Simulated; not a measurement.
Theory: DFT PBE, scalar-relativistic, plane waves, PAW. All cells share a 420 eV cutoff and Γ-centred k meshes spaced at most about 0.3 Å⁻¹ (about 0.25 or finer for metals, 2π included). No spin polarisation.

Temperature and zero-point effects are left out.

Compare these two cells of CsBe3Ag, each relaxed at this level.

A. Space group P4mm (No. 99), tetragonal, a = 3.963 Å, c = 7.330 Å. Cs is surrounded by 8 Be at 3.70–3.73 Å, 4 Ag at 3.82 Å and 4 Cs at 3.96 Å; Be on a site of symmetry 2mm is surrounded by 2 Be at 2.09 Å, 2 Ag at 2.55 Å, 4 Be at 2.80 Å and 2 Cs at 3.70 Å; around Be on a site of symmetry 4mm lie 4 Be at 2.09 Å, 1 Ag at 2.28 Å and 4 Cs at 3.73 Å; Ag is surrounded by 1 Be at 2.28 Å, 4 Be at 2.55 Å and 4 Cs at 3.82 Å.

B. Space group Pm-3m (No. 221), cubic, a = 4.719 Å. Cs has 12 Be at 3.34 Å, 8 Ag at 4.09 Å and 6 Cs at 4.72 Å; Be is surrounded by 2 Ag at 2.36 Å, 4 Cs at 3.34 Å and 8 Be at 3.34 Å; Ag is surrounded by 6 Be at 2.36 Å and 8 Cs at 4.09 Å.

**Question.** Which form is favoured at zero pressure, and by what margin per atom?

**Answer.** A is lower, by 228 meV/atom. A has space group P4mm (No. 99), 23.0 Å³/atom and no gap on its mesh; B has the antiperovskite type, space group Pm-3m (No. 221), 21.0 Å³/atom and no gap. Counting all near atoms (those within 1.25 times the shortest distance at each site; a plus sign parts nearer from farther groups; a slash parts the counts of unlike sites), A has Cs 16, Be 2+2/5, Ag 1+4 and B has Cs 12+8, Be 2, Ag 6. The lower one is the more open, so pressure narrows the difference. Even the lower one lies +0.65 eV/atom against the reference forms of the elements (uncorrected), so neither is stable at this level. Both come from invented guesses. Shaken at random and relaxed again, B came back. The lowest form computed isn't among them: it has space group P4/mmm (No. 123), 27.3 Å³/atom and lies 29 meV/atom below the best shown.

Cells without such a test can be saddle points. Some structure types and database cells were kept out of the candidates from the start, so a known form may be missing.
